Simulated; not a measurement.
Level of theory: DFT PBE, scalar-relativistic, plane waves, PAW. Settings: cutoff 420 eV, Γ-centred meshes spaced at most about 0.3 Å⁻¹, and about 0.25 Å⁻¹ or finer for metals (2π included), Gaussian smearing. No spin polarisation in the final relaxations.

All energies are static (0 K, no zero-point motion).

Compare these two cells of MgNi2Se3, each relaxed at this level.

A.

Space group I4/mmm (No. 139). a = 3.664 Å, b = 3.664 Å, c = 15.392 Å, α = 90.00°, β = 90.00°, γ = 90.00°
| atom | site | symmetry | x | y | z |
| --- | --- | --- | --- | --- | --- |
| Mg | 2b | 4/mmm | 0.5000 | 0.5000 | 0.0000 |
| Ni | 4e | 4mm | 0.5000 | 0.5000 | 0.3333 |
| Se | 2a | 4/mmm | 0.0000 | 0.0000 | 0.0000 |
| Se | 4e | 4mm | 0.5000 | 0.5000 | 0.1780 |

B.

Space group P6_3/mmc (No. 194). a = 3.784 Å, b = 3.784 Å, c = 16.733 Å, α = 90.00°, β = 90.00°, γ = 120.00°
| atom | site | symmetry | x | y | z |
| --- | --- | --- | --- | --- | --- |
| Mg | 2a | -3m. | 0.0000 | 0.0000 | 0.5000 |
| Ni | 4e | 3m. | 0.0000 | 0.0000 | 0.8285 |
| Se | 4f | 3m. | 0.3333 | 0.6667 | 0.9010 |
| Se | 2c | -6m2 | 0.3333 | 0.6667 | 0.2500 |

Question: Which is lower in energy, and by how much?

Answer: B is lower, by 55 meV/atom. A has Mg and Ni ordered on rock salt sites, space group I4/mmm (No. 139), 17.2 Å³/atom and no gap on its mesh; B has Mg and Ni ordered on nickel arsenide sites, space group P6_3/mmc (No. 194), 17.3 Å³/atom and no gap. In A, around Mg lie 6 Se at 2.59–2.74 Å; Ni has 1 Se at 2.39 Å and 5 Se at 2.57–2.60 Å; Se on a site of symmetry 4/mmm has 2 Ni at 2.57 Å and 4 Mg at 2.59 Å; 1 more site not described. In B, around Mg lie 6 Se at 2.74 Å and 2 Ni at 2.87 Å; Ni has 6 Se at 2.50–2.55 Å, 1 Ni at 2.63 Å and 1 Mg at 2.87 Å; around Se on a site of symmetry 3m lie 3 Ni at 2.50 Å and 3 Mg at 2.74 Å; 1 more site not described. Both come from invented guesses.

No Hubbard U is applied to the 3d shell of Ni. Trial moments died out on the coarse mesh in I4/mmm and P6_3/mmc; another magnetic start might hold. With atoms moved at random, P6_3/mmc came back. Other cells relaxed within their symmetry can be saddle points.

Wall-clock times with 6 to 12 atoms in the input, where recorded: PBE single point (2 runs), 24 to 48 s each; PBE cell relaxation (2 runs), 2.7 to 2.9 min each. They ran on one thread of Intel Xeon 6975P-C (Granite Rapids). Launch command: `dft run input.yaml --threads 1 --pin off --max-ram 2560MiB --backend cpu --events-out ev --progress --plain --runs-dir out`. Each time covers all that its run computed. The hosts were shared, and the program was a development build.
